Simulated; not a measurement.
La7Tl24Cu: frames of a relaxation, Cu_La, charge +0, atoms relaxed at the host's cell

Computed with a plane-wave PAW code (scalar-relativistic, PAW set soft_2): PBE, no spin polarisation, 420 eV cutoff, k-mesh 2×2×2 shifted by half a step.

Positions in Å and forces in eV/Å; free energies count from the last frame.

```
32
Lattice="0.000 -9.808 0.000 9.808 0.000 0.000 0.000 0.000 9.808" Properties=species:S:1:pos:R:3:forces:R:3 pbc="T T T" step=1 dE=1.062eV
Cu    0.031   -4.889   -0.017    0.040    0.023   -0.028
La    0.000   -4.904    4.904    0.006    0.038   -0.006
La    0.000   -9.808    0.000   -0.028    0.069   -0.001
La    0.000   -9.808    4.904    0.012   -0.011    0.022
La    4.904   -4.904    0.000   -0.021    0.059   -0.015
La    4.904   -4.904    4.904   -0.007    0.010    0.004
La    4.904   -9.808    0.000    0.039   -0.018    0.005
La    4.904   -9.808    4.904    0.002    0.032   -0.013
Tl    4.904   -2.452    2.452    0.027    0.003    0.005
Tl    4.904   -2.452    7.356   -0.012   -0.010    0.028
Tl    4.904   -7.356    2.452   -0.014   -0.005    0.024
Tl    4.904   -7.356    7.356    0.017   -0.001   -0.023
Tl    0.038   -2.417    2.460   -0.065   -0.275   -0.198
Tl   -0.043   -2.455    7.398    0.059   -0.253    0.163
Tl   -0.028   -7.338    2.441    0.058    0.214   -0.215
Tl    0.039   -7.354    7.351   -0.036    0.219    0.232
Tl    2.452   -2.452    4.904   -0.021   -0.022    0.037
Tl    2.457   -2.423    0.001   -0.191   -0.287   -0.030
Tl    2.452   -7.356    4.904    0.013    0.011   -0.043
Tl    2.460   -7.399    0.009   -0.242    0.251    0.035
Tl    7.356   -2.452    4.904    0.007    0.001   -0.039
Tl    7.395   -2.406   -0.008    0.157   -0.246    0.046
Tl    7.356   -7.356    4.904   -0.001    0.015    0.022
Tl    7.340   -7.291    0.019    0.242    0.153   -0.048
Tl    2.452    0.000    2.452    0.022    0.056    0.038
Tl    2.452    0.000    7.356    0.002   -0.022   -0.032
Tl    2.464   -4.900    2.421   -0.252   -0.035   -0.200
Tl    2.448   -4.888    7.365   -0.233    0.020    0.216
Tl    7.356    0.000    2.452   -0.008    0.008    0.000
Tl    7.356    0.000    7.356   -0.007    0.057   -0.007
Tl    7.369   -4.915    2.427    0.219    0.031   -0.185
Tl    7.359   -4.859    7.357    0.215   -0.083    0.205
```

```
32
Lattice="0.000 -9.808 0.000 9.808 0.000 0.000 0.000 0.000 9.808" Properties=species:S:1:pos:R:3:forces:R:3 pbc="T T T" step=8 dE=0.679eV
Cu    0.123   -4.940   -0.094    0.019   -0.035    0.000
La    0.001   -4.893    4.900   -0.013   -0.004   -0.002
La    0.000   -9.799    0.001   -0.011    0.003    0.001
La   -0.008   -9.798    4.936    0.014    0.003    0.003
La    4.897   -4.895    0.002   -0.001    0.007    0.005
La    4.880   -4.894    4.932   -0.008    0.002    0.014
La    4.886   -9.798    0.017    0.002    0.005    0.001
La    4.901   -9.800    4.915   -0.008   -0.001   -0.006
Tl    4.888   -2.502    2.515    0.005   -0.015    0.014
Tl    4.927   -2.527    7.337   -0.006   -0.011    0.009
Tl    4.925   -7.241    2.482   -0.008    0.009   -0.006
Tl    4.895   -7.314    7.302   -0.002    0.012   -0.008
Tl    0.008   -2.463    2.340   -0.003   -0.004    0.031
Tl   -0.001   -2.559    7.585    0.004   -0.007   -0.037
Tl   -0.017   -7.249    2.219    0.011    0.008    0.043
Tl    0.010   -7.313    7.463   -0.011    0.009   -0.025
Tl    2.417   -2.518    4.939   -0.004    0.009   -0.001
Tl    2.529   -2.338    0.003   -0.046   -0.062    0.000
Tl    2.414   -7.273    4.854    0.001   -0.008   -0.009
Tl    2.525   -7.454   -0.001   -0.043    0.056    0.002
Tl    7.387   -2.541    4.915   -0.012    0.001    0.003
Tl    7.278   -2.311    0.027    0.031   -0.056    0.003
Tl    7.381   -7.248    4.881   -0.002    0.000   -0.005
Tl    7.269   -7.477   -0.020    0.045    0.054    0.006
Tl    2.453    0.023    2.528   -0.020   -0.001    0.004
Tl    2.459   -0.014    7.292   -0.025    0.009    0.008
Tl    2.193   -4.869    2.132   -0.046   -0.005   -0.024
Tl    2.224   -4.934    7.654    0.002    0.028   -0.008
Tl    7.350    0.026    2.545    0.015   -0.001   -0.011
Tl    7.350   -0.015    7.282    0.014    0.006    0.016
Tl    7.636   -4.859    2.100    0.061   -0.013   -0.064
Tl    7.614   -4.923    7.703    0.044    0.003    0.043
```

```
32
Lattice="0.000 -9.808 0.000 9.808 0.000 0.000 0.000 0.000 9.808" Properties=species:S:1:pos:R:3:forces:R:3 pbc="T T T" step=22 dE=0.000eV
Cu    0.004   -6.514   -0.002   -0.002   -0.001    0.001
La    0.002   -4.824    4.901    0.005   -0.011    0.003
La    0.005   -9.689   -0.003   -0.006    0.004    0.007
La    0.000   -9.741    4.904    0.007    0.009    0.000
La    4.909   -4.824    0.001   -0.002   -0.010   -0.007
La    4.900   -4.808    4.910   -0.001   -0.008    0.001
La    4.907   -9.742    0.003   -0.002    0.011   -0.009
La    4.905   -9.726    4.905    0.004   -0.003   -0.003
Tl    4.916   -2.526    2.470    0.001   -0.002    0.003
Tl    4.901   -2.523    7.341    0.002   -0.006   -0.006
Tl    4.906   -7.122    2.493    0.003   -0.003   -0.007
Tl    4.905   -7.130    7.319    0.001    0.002    0.007
Tl    0.015   -2.269    2.490    0.000   -0.004   -0.004
Tl   -0.003   -2.275    7.311   -0.004    0.000    0.008
Tl   -0.003   -7.472    2.591    0.000    0.006    0.006
Tl    0.008   -7.470    7.215   -0.003    0.004   -0.007
Tl    2.470   -2.522    4.894    0.005   -0.006    0.001
Tl    2.499   -2.275    0.016   -0.007    0.000    0.001
Tl    2.491   -7.129    4.918   -0.006    0.001    0.000
Tl    2.596   -7.470   -0.012    0.007    0.003    0.003
Tl    7.341   -2.526    4.909   -0.004   -0.003   -0.002
Tl    7.320   -2.270   -0.017    0.004   -0.002    0.001
Tl    7.317   -7.122    4.894    0.008   -0.003   -0.005
Tl    7.219   -7.472    0.009   -0.004    0.007    0.003
Tl    2.538    0.059    2.535   -0.006   -0.003   -0.004
Tl    2.536    0.016    7.275   -0.006    0.008    0.007
Tl    1.894   -4.868    1.891    0.000    0.005   -0.001
Tl    1.877   -4.847    7.934    0.002    0.003   -0.001
Tl    7.276    0.029    2.535    0.003   -0.005   -0.004
Tl    7.275    0.054    7.272    0.004    0.001    0.006
Tl    7.945   -4.845    1.866   -0.003    0.000    0.002
Tl    7.921   -4.867    7.918    0.002    0.004    0.000
```

Wall times: PBE cell relaxation (4 atoms), 4.4 s; PBE single point (32 atoms), 5.1 s; PBE relaxation (32 atoms), 14 min. They ran on 8 threads of Arm Neoverse V1. Launch command: `dft run input.yaml --threads 8 --pin off --max-ram 14336MiB --backend cpu --events-out ev --progress --plain --runs-dir out`. The times give a sense of scale, and aren't a controlled comparison. The machines were shared, and the program was a development build.
